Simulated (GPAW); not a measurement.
# NbW (Fm-3m) in GPAW: convergence with bands over the usual count

Aim: find how far bands over the usual count must go before the results for NbW settle, at RPBE. This setting moves, with any that are tied to it; all else stays.

Program: GPAW 26.7.0. These are calculated values, not measurements. Logs are shortened: lines on timing, memory, paths and dates and some standing lists are left out, and cuts for length are marked. The log counts tension as positive stress, the text compression.

**1. The crystal as given**

Symmetry: Fm-3m, No. 225, cubic system. The conventional cell has a = 5.359 Å, b = 5.359 Å, c = 5.359 Å, α = 90.00°, β = 90.00°, γ = 90.00°. Around Nb (site symmetry m-3m) lie 6 W at 2.68 Å. Around W (site symmetry m-3m) lie 6 Nb at 2.68 Å.

The cell was built by a generator and needn't be a form met in nature.

**2. With bands over the usual count 0.72**

Input file run.py:

```python
from ase.dft.bandgap import bandgap
from ase.io import read, write
from ase.units import GPa
from gpaw import GPAW, PW

atoms = read('POSCAR')

calc = GPAW(mode=PW(600),
            xc='RPBE',
            kpts={'size': (9, 9, 9), 'gamma': True},
            occupations={'name': 'fermi-dirac', 'width': 0.05},
            nbands=19,
            convergence={'density': 1e-05, 'energy': 1e-05},
            maxiter=100,
            txt='gpaw.txt')
atoms.calc = calc
energy = atoms.get_potential_energy()
forces = atoms.get_forces()
stress = atoms.get_stress()
calc.write('gs.gpw')
write('result.traj', atoms)
print(f'Energy: {energy:.6f} eV')
print('Forces (eV/A):')
print(forces.round(4))
print('Stress (GPa):', (stress / GPa).round(3))
print('Fermi level:', round(calc.get_fermi_level(), 4), 'eV')
print(f'Gap: {bandgap(calc)[0]:.4f} eV, direct: {bandgap(calc, direct=True)[0]:.4f} eV')
```

Input file POSCAR:

```
NbW
1.0
    0.0000000000      2.6793400000      2.6793400000
    2.6793400000      0.0000000000      2.6793400000
    2.6793400000      2.6793400000      0.0000000000
Nb W
1 1
Direct
    0.0000000000      0.0000000000      0.0000000000
    0.5000000000      0.5000000000      0.5000000000
```

Potentials or basis: the program's PAW data sets (release 1.2.1) made for this functional, pw.

Launch:

```
$ OMP_NUM_THREADS=1 python run.py
```

Wall time 29 s (1 thread of Intel Xeon Platinum 8375C at 2.90GHz (Ice Lake), shared host); peak memory 0.18 GiB.

Results:

```yaml
Free_energy: -18.5114 eV
Pressure: 2.5 GPa
Band_gap_on_the_k_mesh: none (metal or under the smearing width)
```

**3. With bands over the usual count 0.8**

run.py: that of step 2 with these lines changed.

```diff
@@ -11,3 +11,3 @@
             occupations={'name': 'fermi-dirac', 'width': 0.05},
-            nbands=19,
+            nbands=21,
             convergence={'density': 1e-05, 'energy': 1e-05},
```

POSCAR is that of step 2.

Potentials or basis: the program's PAW data sets (release 1.2.1) made for this functional, pw.

Launch:

```
$ OMP_NUM_THREADS=1 python run.py
```

Run time: 34 s. Hardware: 1 thread of Intel Xeon Platinum 8375C at 2.90GHz (Ice Lake), shared host; peak memory 0.18 GiB.

The run converged. Its results:

| Property | Result |
| --- | --- |
| Free energy | -18.5114 eV |
| Pressure | 2.5 GPa |
| Band gap on the k mesh | none (metal or under the smearing width) |

**4. With bands over the usual count 0.9**

run.py: that of step 3 with these lines changed.

```diff
@@ -11,3 +11,3 @@
             occupations={'name': 'fermi-dirac', 'width': 0.05},
-            nbands=21,
+            nbands=24,
             convergence={'density': 1e-05, 'energy': 1e-05},
```

POSCAR is that of step 3.

Launch:

```
$ OMP_NUM_THREADS=1 python run.py
```

Run time: 31 s. Hardware: 1 thread of Intel Xeon Platinum 8375C at 2.90GHz (Ice Lake), shared host; peak memory 0.18 GiB.

Results (log left out):

```
Free energy            : -18.5114 eV
Pressure               : 2.5 GPa
Band gap on the k mesh : none (metal or under the smearing width)
```

**5. With bands over the usual count 1**

run.py: that of step 4 with these lines changed.

```diff
@@ -11,3 +11,3 @@
             occupations={'name': 'fermi-dirac', 'width': 0.05},
-            nbands=24,
+            nbands=26,
             convergence={'density': 1e-05, 'energy': 1e-05},
```

POSCAR is that of step 4.

Launch:

```
$ OMP_NUM_THREADS=1 python run.py
```

Run time: 34 s. Hardware: 1 thread of Intel Xeon Platinum 8375C at 2.90GHz (Ice Lake), shared host; peak memory 0.18 GiB.

It converged, with:

```
Free energy            : -18.5114 eV
Pressure               : 2.5 GPa
Band gap on the k mesh : none (metal or under the smearing width)
```

**6. With bands over the usual count 1.3**

run.py: that of step 5 with these lines changed.

```diff
@@ -11,3 +11,3 @@
             occupations={'name': 'fermi-dirac', 'width': 0.05},
-            nbands=26,
+            nbands=34,
             convergence={'density': 1e-05, 'energy': 1e-05},
```

POSCAR is that of step 5.

Potentials or basis: the program's PAW data sets (release 1.2.1) made for this functional, pw.

Launch:

```
$ OMP_NUM_THREADS=1 python run.py
```

Wall time 44 s (1 thread of Intel Xeon Platinum 8375C at 2.90GHz (Ice Lake), shared host); peak memory 0.19 GiB.

Results (log left out):

```yaml
Free_energy: -18.5114 eV
Pressure: 2.5 GPa
Band_gap_on_the_k_mesh: none (metal or under the smearing width)
```

**7. With bands over the usual count 1.7**

run.py: that of step 6 with these lines changed.

```diff
@@ -11,3 +11,3 @@
             occupations={'name': 'fermi-dirac', 'width': 0.05},
-            nbands=34,
+            nbands=44,
             convergence={'density': 1e-05, 'energy': 1e-05},
```

POSCAR is that of step 6.

Launch:

```
$ OMP_NUM_THREADS=1 python run.py
```

Run time: 51 s. Hardware: 1 thread of Intel Xeon Platinum 8375C at 2.90GHz (Ice Lake), shared host; peak memory 0.2 GiB.

The run converged. Its results:

- Free energy: -18.5114 eV
- Pressure: 2.5 GPa
- Band gap on the k mesh: none (metal or under the smearing width)

**8. With bands over the usual count 2.5**

run.py: that of step 7 with these lines changed.

```diff
@@ -11,3 +11,3 @@
             occupations={'name': 'fermi-dirac', 'width': 0.05},
-            nbands=44,
+            nbands=65,
             convergence={'density': 1e-05, 'energy': 1e-05},
```

POSCAR is that of step 7.

Potentials or basis: the program's PAW data sets (release 1.2.1) made for this functional, pw.

Launch:

```
$ OMP_NUM_THREADS=1 python run.py
```

gpaw.txt:

```text
__  _  _
 | _ |_)|_||  |
 |__||  | ||/\| - 26.7.0

Input parameters:
  mode=PW(ecut=600.0),
  convergence={'density': 1e-05, 'energy': 1e-05},
  kpts=MonkhorstPack(size=(9, 9, 9), gamma=True),
  maxiter=100,
  nbands=65,
  occupations=Occupations(name='fermi-dirac', width=0.05),
  xc=XC(name='RPBE')

Diagonalizing LCAO Hamiltonian
Converting LCAO to pw mode

               W

       Nb

Atoms  # Å, Bohr magnetons
|   | symbol |        x |        y |        z |    initial magnetic moments |
|---|--------|----------|----------|----------|-----------------------------|
| 0 |     Nb | 0.000000 | 0.000000 | 0.000000 | ( 0.0000,  0.0000,  0.0000) |
| 1 |      W | 2.679340 | 2.679340 | 2.679340 | ( 0.0000,  0.0000,  0.0000) |

Unit cell  # Å
| periodic |        x |        y |        z |  lengths |    angles |
|----------|----------|----------|----------|----------|-----------|
|      yes | 0.000000 | 2.679340 | 2.679340 | 3.789159 | 60.000000 |
|      yes | 2.679340 | 0.000000 | 2.679340 | 3.789159 | 60.000000 |
|      yes | 2.679340 | 2.679340 | 0.000000 | 3.789159 | 60.000000 |

Number of symmetries: 48
Symmetry operations  # r_c * U_cc + t_c -> r_c
|    | kind |            matrix            |
|----|------|------------------------------|
|  0 |  σ   |  1, 0, 0,  1, 0,-1,  1,-1, 0 |
|  1 |  C2  |  1, 0, 0,  1,-1, 0,  1, 0,-1 |
|  2 |  E   |  1, 0, 0,  0, 1, 0,  0, 0, 1 |
|  3 |  σ   |  1, 0, 0,  0, 0, 1,  0, 1, 0 |
|  4 |  C4  |  1, 0,-1,  1, 0, 0,  1,-1, 0 |
|  5 |  S6  |  1, 0,-1,  1,-1, 0,  1, 0, 0 |
|  6 |  σ   |  1, 0,-1,  0, 1,-1,  0, 0,-1 |
|  7 |  C3  |  1, 0,-1,  0, 0,-1,  0, 1,-1 |
|  8 |  S6  |  1,-1, 0,  1, 0, 0,  1, 0,-1 |
|  9 |  C4  |  1,-1, 0,  1, 0,-1,  1, 0, 0 |
| 10 |  C3  |  1,-1, 0,  0,-1, 1,  0,-1, 0 |
| 11 |  σ   |  1,-1, 0,  0,-1, 0,  0,-1, 1 |
| 12 |  σ   |  0, 1, 0,  1, 0, 0,  0, 0, 1 |
| 13 |  C4  |  0, 1, 0,  0, 1,-1, -1, 1, 0 |
| 14 |  C3  |  0, 1, 0,  0, 0, 1,  1, 0, 0 |
| 15 |  S6  |  0, 1, 0, -1, 1, 0,  0, 1,-1 |
| 16 |  C2  |  0, 1,-1,  1, 0,-1,  0, 0,-1 |
| 17 |  σ   |  0, 1,-1,  0, 1, 0, -1, 1, 0 |
| 18 |  S4  |  0, 1,-1,  0, 0,-1,  1, 0,-1 |
| 19 |  C4  |  0, 1,-1, -1, 1, 0,  0, 1, 0 |
| 20 |  C3  |  0, 0, 1,  1, 0, 0,  0, 1, 0 |
| 21 |  σ   |  0, 0, 1,  0, 1, 0,  1, 0, 0 |
| 22 |  S6  |  0, 0, 1,  0,-1, 1, -1, 0, 1 |
| 23 |  C4  |  0, 0, 1, -1, 0, 1,  0,-1, 1 |
| 24 |  S4  |  0, 0,-1,  1, 0,-1,  0, 1,-1 |
| 25 |  C3  |  0, 0,-1,  0, 1,-1,  1, 0,-1 |
| 26 |  C2  |  0, 0,-1,  0,-1, 0, -1, 0, 0 |
| 27 |  S6  |  0, 0,-1, -1, 0, 0,  0,-1, 0 |
| 28 |  S4  |  0,-1, 1,  1,-1, 0,  0,-1, 0 |
| 29 |  C4  |  0,-1, 1,  0, 0, 1, -1, 0, 1 |
| 30 |  C2  |  0,-1, 1,  0,-1, 0,  1,-1, 0 |
| 31 |  σ   |  0,-1, 1, -1, 0, 1,  0, 0, 1 |
| 32 |  C3  |  0,-1, 0,  1,-1, 0,  0,-1, 1 |
| 33 |  S6  |  0,-1, 0,  0, 0,-1, -1, 0, 0 |
| 34 |  S4  |  0,-1, 0,  0,-1, 1,  1,-1, 0 |
| 35 |  C2  |  0,-1, 0, -1, 0, 0,  0, 0,-1 |
| 36 |  C2  | -1, 1, 0,  0, 1, 0,  0, 1,-1 |
| 37 |  S6  | -1, 1, 0,  0, 1,-1,  0, 1, 0 |
| 38 |  S4  | -1, 1, 0, -1, 0, 1, -1, 0, 0 |
| 39 |  C3  | -1, 1, 0, -1, 0, 0, -1, 0, 1 |
| 40 |  S6  | -1, 0, 1,  0, 0, 1,  0,-1, 1 |
| 41 |  C2  | -1, 0, 1,  0,-1, 1,  0, 0, 1 |
| 42 |  C3  | -1, 0, 1, -1, 1, 0, -1, 0, 0 |
| 43 |  S4  | -1, 0, 1, -1, 0, 0, -1, 1, 0 |
| 44 |  C2  | -1, 0, 0,  0, 0,-1,  0,-1, 0 |
| 45 |  i   | -1, 0, 0,  0,-1, 0,  0, 0,-1 |
| 46 |  σ   | -1, 0, 0, -1, 1, 0, -1, 0, 1 |
| 47 |  C2  | -1, 0, 0, -1, 0, 1, -1, 1, 0 |

BZ-sampling:
  Number of BZ points: 729
  Number of IBZ points: 35

  Monkhorst-Pack size: [9, 9, 9]
  Monkhorst-Pack shift: [0, 0, 0]

K-points  # in reciprocal-cell coordinates
|     |                                coordinates |     weight |
|-----|--------------------------------------------|------------|
|   0 | (  0.00000000,   0.00000000,   0.00000000) | 0.00137174 |
|   1 | (  0.11111111,   0.11111111,   0.00000000) | 0.00823045 |
|   2 | (  0.11111111,   0.11111111,   0.11111111) | 0.01097394 |
|   3 | (  0.22222222,   0.11111111,   0.11111111) | 0.01646091 |
|   4 | (  0.22222222,   0.22222222,   0.00000000) | 0.00823045 |
|   5 | (  0.22222222,   0.22222222,   0.11111111) | 0.03292181 |
|   6 | (  0.22222222,   0.22222222,   0.22222222) | 0.01097394 |
|   7 | (  0.33333333,   0.22222222,   0.11111111) | 0.03292181 |
|   8 | (  0.33333333,   0.22222222,   0.22222222) | 0.03292181 |
|   9 | (  0.33333333,   0.33333333,  -0.33333333) | 0.01646091 |
| ... |                                            |            |
|  34 | (  0.44444444,   0.44444444,   0.44444444) | 0.01097394 |

Plane wave coefficients: 1299
Cutoff: 600.0 eV

Spin-components: 1 (collinear spins)
Bands:           65
Projectors:      12
Spin-degeneracy: 2
Datatype:        complex128

Parallelization:
  kpt:    1
  domain: 1
  band:   1

Density:
  Valence electrons: 27.0
  Components: 1
  Grid points: [24 24 24]
  Charge: 0.0  # |e|

Potential:
  Grid points: [24 24 24]

species:
  Nb:
    name:    Niobium
    Z:       41.0
    valence: 13
    core:    28
    charge:  0.0  # [|e|]
    compensation charges:
      type: gauss
      rc: 0.40  # [Å]
      lmax: 2
    cutoffs:
      filter: 2.35  # [Å]
      core: 1.51  # [Å]
    projectors
    | kind |    occ | energy [eV] | rcut [Å] |
    |------|--------|-------------|----------|
    |   4s |  2.000 |     -58.319 |    1.323 |
    |   5s |  1.000 |      -3.888 |    1.323 |
    |   4p |  6.000 |     -34.497 |    1.323 |
    |   5p |  0.000 |      -1.100 |    1.323 |
    |   4d |  4.000 |      -2.990 |    1.244 |
    |    d |        |      24.222 |    1.244 |

    Using partial waves for Nb as LCAO basis

  W:
    name:    Tungsten
    Z:       74.0
    valence: 14
    core:    60
    charge:  0.0  # [|e|]
    compensation charges:
      type: gauss
      rc: 0.40  # [Å]
      lmax: 2
    cutoffs:
      filter: 2.36  # [Å]
      core: 3.02  # [Å]
    projectors
    | kind |    occ | energy [eV] | rcut [Å] |
    |------|--------|-------------|----------|
    |   5s |  2.000 |     -78.791 |    1.344 |
    |   6s |  2.000 |      -5.630 |    1.344 |
    |   5p |  6.000 |     -43.201 |    1.355 |
    |   6p |  0.000 |      -1.361 |    1.355 |
    |   5d |  4.000 |      -4.443 |    1.228 |
    |    d |        |      22.768 |    1.228 |

    Using partial waves for W as LCAO basis

Reference energy: -542698.469045  # eV

eigensolver:
  PPCG
  Converge bands: occupied
  niter=2

density mixing:
  MSR1-Mixer
  Pratt-step length: 0.05
  Maximum mixing coefficient: 0.75
  Old densities: 10
  SVD Regularization: 0.005
  Good broyden scale: 1.0
  Trust region scale: 1.0
  Backstep threshold: 4.0
  History deletion threshold: 6.0
  Fourier metric: weight=20.0, sigma=0.015

occupation numbers:
  Fermi-Dirac:
    width: 0.0500  # eV

poisson solver:
  ecut: 4800.0  # eV

xc functional:
  name: RPBE with 2 nearest neighbor stencil

convergence criteria:
- Maximum integral of absolute [dens]ity change: 1e-05 electrons / valence electron
- Maximum [total energy] change in last 3 cyles: 1e-05 eV / valence electron
- Maximum integral of absolute [eigenst]ate change: 4e-08 eV^2 / valence electron
maximum number of iterations: 100

SCF iterations
|iter     | |      energy | eigst |  dens |
|---------|-|-------------|-------|-------|
|iter:   1| |  -19.333669 | +0.30 |       |
|iter:   2| |  -19.162809 | -2.07 | -1.11 |
|iter:   3| |  -18.497170 | -2.94 | -1.17 |
|iter:   4| |  -18.497501 | -3.92 | -1.63 |
|iter:   5| |  -18.507183 | -4.02 | -1.90 |
|iter:   6| |  -18.506746 | -5.75 | -2.75 |
|iter:   7| |  -18.506729 | -7.10 | -3.32 |
|iter:   8| |  -18.506724c| -7.80c| -3.82 |
|iter:   9| |  -18.506724c| -8.32c| -4.81 |
|iter:  10| |  -18.506724c| -8.89c| -5.33c|

Converged in 10 steps
Energy contributions relative to reference atoms: (reference = -542698.469045)

Energy contributions:
  Kinetic:           2.277726
  Coulomb:          -7.419426
  Zero:             -0.111929
  External:          0.000000
  Xc:              -13.248425
  Entropy:          -0.009340
  Spinorbit:         0.000000
  ----------------------------
  Free energy:     -18.511394
  Extrapolated:    -18.506724

dipole moment: (-19.600834, -19.600834, -19.600834)  # |e|*Ang

Fermi level: 10.928
Eigenvalues  # (at kpt = [0.000, 0.000, 0.000])
| band index |      eig [eV] | occ [0-2] |
|------------|---------------|-----------|
|          0 |       -62.536 |     2.000 |
|        ... |               |           |
|          6 |       -19.728 |     2.000 |
|          7 |       -19.728 |     2.000 |
|          8 |         4.026 |     2.000 |
|          9 |         7.520 |     2.000 |
|         10 |         7.520 |     2.000 |
|         11 |         7.892 |     2.000 |
[... 8 lines left out ...]
|         20 |        22.760 |     0.000 |
|         21 |        22.760 |     0.000 |
|        ... |               |           |
|         64 |        73.845 |     0.000 |

No gap
No difference between direct/indirect transitions

Forces  # eV/Ang
|       x |       y |        z |
|---------|---------|----------|
| 0.00000 | 0.00000 | -0.00000 |  # Nb   0
| 0.00000 | 0.00000 |  0.00000 |  # W    1

Stress tensor  # eV/Ang^3
|         x |         y |         z |
|-----------|-----------|-----------|
| -0.015510 |  0.000000 | -0.000000 |
|  0.000000 | -0.015510 |  0.000000 |
| -0.000000 |  0.000000 | -0.015510 |

# Writing to gs.gpw (mode='')
```

stdout:

```text
Energy: -18.506724 eV
Forces (eV/A):
[[ 0.  0. -0.]
 [ 0.  0.  0.]]
Stress (GPa): [-2.485 -2.485 -2.485  0.    -0.     0.   ]
Fermi level: 10.9277 eV
Gap: 0.0000 eV, direct: 0.0000 eV
```

Run time: 71 s. Hardware: 1 thread of Intel Xeon Platinum 8375C at 2.90GHz (Ice Lake), shared host; peak memory 0.21 GiB.

What came out:

```
Free energy            : -18.5114 eV
Pressure               : 2.5 GPa
Band gap on the k mesh : none (metal or under the smearing width)
```

**9. Summary**

```
bands over the usual count  energy less the tightest run, at zero smearing (meV/atom)  SCF cycles  CPU time (s)  peak memory (GiB)
                      0.72                                                       0.00          10            28               0.18
                       0.8                                                       0.00          10            34               0.18
                       0.9                                                       0.00          10            31               0.18
                         1                                                       0.00          10            33               0.18
                       1.3                                                       0.00          10            43               0.19
                       1.7                                                       0.00          10            51                0.2
                       2.5                                                       0.00          10            70               0.21
```

Against the tightest run, the energy stays within 1 meV/atom from 0.72 on. The tightest run that finished is the yardstick and may itself not be fully converged.
